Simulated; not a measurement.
Phonon spectrum of NaLiCl

Theory: DFT PBE, scalar-relativistic, plane waves, PAW. Cutoff 420 eV, 12×12×4 k-points (Γ-centred), Fermi-Dirac smearing of 0.15 eV. No spin polarisation. Phonons by linear response, acoustic sum rule imposed.

Relaxed structure:
```xyz
6
Lattice="3.7045 0.0000 0.0000 -1.8523 3.2082 0.0000 0.0000 0.0000 12.7143" Properties=species:S:1:pos:R:3 pbc="T T T"
Na    1.8523    1.0694    0.7532
Na    0.0000    2.1388    7.1103
Li    0.0000    0.0000    3.8212
Li    0.0000    0.0000   10.1783
Cl    1.8523    1.0694    4.9613
Cl    0.0000    2.1388   11.3184
```

The cell was found from a structure generator's guess, not taken from experiment. In a metal, frequencies and elastic constants depend on the k mesh and the smearing, soft modes and shear constants most. Some empty bands missed the eigensolver's threshold. The q mesh is coarse, so values between its points are rough. No dispersion correction is applied, so modes and constants that involve weak contacts between layers, chains or molecules come out too soft.

Force constants from linear response on a 2×2×1 q mesh.

Q: Is the structure dynamically stable on this mesh?

A: Yes, on this mesh: no mode is imaginary.

Q: Give the frequencies (cm⁻¹; i marks imaginary ones) at the irreducible q points, in fractions of the reciprocal vectors.

A:
```json
{"q": "0.000 0.000 0.000", "star": "1", "frequencies": "0 0 0 31 31 56 56 64 64 84 108 118 248 248 249 249 279 302"}
{"q": "0.000 -0.500 0.000", "star": "3", "frequencies": "64 71 80 80 83 85 95 99 132 133 151 157 230 231 249 250 296 306"}
```

The PBE phonon run behind this took 15 min (wall time) on one thread of Arm Neoverse V1, with a peak memory of 1.6 GiB. Command: `dft run input.yaml --threads 1 --pin off --max-ram 2560MiB --backend cpu --events-out ev --progress --plain --runs-dir out`. The host was shared with other jobs. The program was a development build.
